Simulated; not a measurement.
LaSi (FeB-type start) from one functional to the next

The compound was started in one structure type and brought to zero pressure at each level (plane-wave PAW code unnamed, Gaussian smearing of 0.05 eV, scalar-relativistic unless SOC, spin–orbit coupling, is named).

Whether the compound forms in this structure isn't claimed.

The cell at PBE (neighbours within 15 % of each site's shortest distance, so a longer bond may be listed from one end only): It takes space group Pnma (No. 62, orthorhombic). The conventional cell has a = 8.454 Å, b = 4.010 Å, c = 6.059 Å, α = 90.00°, β = 90.00°, γ = 90.00°. La (site symmetry m) has 7 Si at 3.15 to 3.30 Å as nearest neighbours. Si (site symmetry m) has 2 Si at 2.52 Å as nearest neighbours.

```tsv
level	cutoff (eV)	k-mesh	final group	a (Å)	b (Å)	c (Å)	V (Å³/atom)	gap (eV)	B0 (GPa)	E_f (eV/atom)
PBE	420	4×8×6	Pnma	8.454	4.010	6.059	25.68	metal	69	-0.74
```

Problem. Estimate the row for r²SCAN (500 eV, 4×8×6 mesh).

Solution. final group Pnma, a (Å) 8.494, b (Å) 4.010, c (Å) 6.074, V (Å³/atom) 25.86, gap (eV) metal, B0 (GPa) 71, E_f (eV/atom) -0.79.

Volumes against PBE: r²SCAN +0.7 %. The formation energy spans 0.05 eV/atom over the functionals (r²SCAN lowest, PBE highest); the spread holds the functional's effect on the elements as well as on the compound.

The heavy elements are treated without spin–orbit coupling. All functionals run on datasets generated with PBE. E_f is the formation energy from the elements run alike, at 0 K, without zero-point energy; it is good to about 0.01 eV/atom as a calculation.

All runs used the PAW datasets of the set soft_2.

Wall-clock times with 8 atoms in the input, where recorded: r2SCAN fixed-volume relaxation (5 runs), 15 to 20 s each; r2SCAN single point, 31 s; PBE fixed-volume relaxation (7 runs), 38 to 47 s each; PBE single point, 68 s. They ran on 4 threads of AMD EPYC 9R45 (Zen 5) or Arm Neoverse V1. This isn't a like-for-like benchmark. The hosts were shared, so the times are rough. The program was a development build.
